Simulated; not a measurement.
Input and command of a plane-wave DFT calculation:

```yaml
crystal:
  lattice:
    - [4.3654898032, 0.0, 0.0]
    - [0.0, 4.3654898032, 0.0]
    - [0.0, 0.0, 4.3654898032]
  atoms:
    - { symbol: Na, position: [0.0, 0.0, 0.0] }
    - { symbol: Na, position: [0.5, 0.5, 0.5] }
    - { symbol: B, position: [0.0, 0.5, 0.25] }
    - { symbol: B, position: [0.0, 0.5, 0.75] }
    - { symbol: B, position: [0.25, 0.0, 0.5] }
    - { symbol: B, position: [0.75, 0.0, 0.5] }
    - { symbol: B, position: [0.5, 0.75, 0.0] }
    - { symbol: B, position: [0.5, 0.25, 0.0] }
basis:
  ecutwfc: 420
kpoints:
  mp_grid: { grid: [8, 8, 8] }
hamiltonian:
  xc: pbe
scf:
  occupations: { method: gaussian, width: 0.1 }
output:
  forces: true
  stress: true
  eigenvalues: true
relax:
  adjacent_minimum: "off"
  f_tol: 0.01
  max_steps: 80
  cell: { stress_tol: 0.05 }
```

```bash
dft run input.yaml --threads 1 --pin off --max-ram 2560MiB --backend cpu --events-out ev --progress --plain --runs-dir out
```

Processor: Intel(R) Xeon(R) Platinum 8259CL CPU @ 2.50GHz (Skylake/Cascade Lake), 1 thread, on a host shared with other jobs.

Problem. How long does it run, and how much memory does it take?

Solution. About 34 s on 1 thread of Intel(R) Xeon(R) Platinum 8259CL CPU @ 2.50GHz (Skylake/Cascade Lake), on a shared host, peak memory 0.42 GiB. It solves 26 bands at 35 k points (the mesh reduced by the symmetry that the task leaves, which can be less than the crystal's) with about 1551 plane waves (on the last cell), in 25 SCF iterations over 5 ionic steps.
